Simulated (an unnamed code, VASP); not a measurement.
**CsH: VASP beside the unnamed code**

Contents of POSCAR:

```
CsH
1.0
    3.6594222989      0.0000000000      0.0000000000
    0.0000000000      3.6594222989      0.0000000000
    0.0000000000      0.0000000000      3.8116022122
Cs H
1 1
Direct
    0.0000000000      0.0000000000      0.0000000000
    0.5000000000      0.5000000000      0.5000000000
```

File INCAR.step1:

```
PREC = Accurate ; ENCUT = 520
ISMEAR = 0 ; SIGMA = 0.01
LREAL = F ; LASPH = T
NELM = 80 ; NBANDS = 12
GGA = PE ; ALGO = Normal
EDIFF = 1E-4 ; LWAVE = T
LCHARG = F
```

Contents of INCAR.step2:

```
PREC = Accurate ; ENCUT = 520
EDIFF = 1E-7 ; ISMEAR = 0
SIGMA = 0.01 ; LREAL = F
LASPH = T ; NELM = 80
ALGO = Normal ; ISIF = 2
LWAVE = F ; LCHARG = F
METAGGA = R2SCAN ; LMIXTAU = T
NBANDS = 12 ; ISTART = 1
```

File KPOINTS:

```
Automatic mesh
0
Gamma
  6 6 6
```

Input for the unnamed code:

```yaml
crystal:
  lattice:
    - [3.6594222989, 0.0, 0.0]
    - [0.0, 3.6594222989, 0.0]
    - [0.0, 0.0, 3.8116022122]
  atoms:
    - { symbol: Cs, position: [0.0, 0.0, 0.0] }
    - { symbol: H, position: [0.5, 0.5, 0.5] }
kpoints:
  mp_grid: { grid: [6, 6, 6] }
  band_path:
    path: [[0.0, 0.0, 0.0], [0.0, 0.5, 0.0], [0.5, 0.5, 0.0], [0.5, 0.5, 0.5]]
    npoints: 1
hamiltonian:
  xc: r2scan
scf:
  occupations: { method: fixed }
  n_extra_bands: 4
output:
  forces: true
  stress: true
  eigenvalues: true
```

Change from the starting cell: epitaxial_xy strain -4.0%.

Alike in both runs: task single point; functional r2SCAN; k mesh 6 × 6 × 6; no spin polarisation.

```csv
,VASP,unnamed code
version,VASP 6.6.1,unnamed code
potentials or method,"VASP PAW PBE potentials, release 64 (Cs_sv, H)","plane waves, PAW"
plane-wave cutoff (eV),520,500
occupations,"gaussian, width 0.01 eV",fixed
valence electrons in the cell,10,10
```

```csv
,VASP,unnamed code,unnamed code less VASP
gap on the k mesh at the Fermi level (eV),2.90,2.94,+0.043
pressure (GPa),1.5,1.4,-0.10
largest component of the traceless stress (GPa),1.41,1.40,-0.017
```

Caveats: the PAW data sets were made with another functional, which shifts forces and pressure a little (VASP); spin-orbit coupling is left out, which moves the levels of the heavy elements. A k mesh can miss the band edges.

How long it took:

- unnamed code: 1.2 s of wall time on 4 threads of an Arm Neoverse V2, started by `dft run input.yaml --threads 4 --pin off --max-ram 3686MiB --backend cpu --events-out ev --progress --plain --runs-dir out`.

Each run was timed once on a host shared with other jobs, which can slow it. A run may also have computed things that aren't shown. The unnamed code was a development build. These times show the scale of the cost.
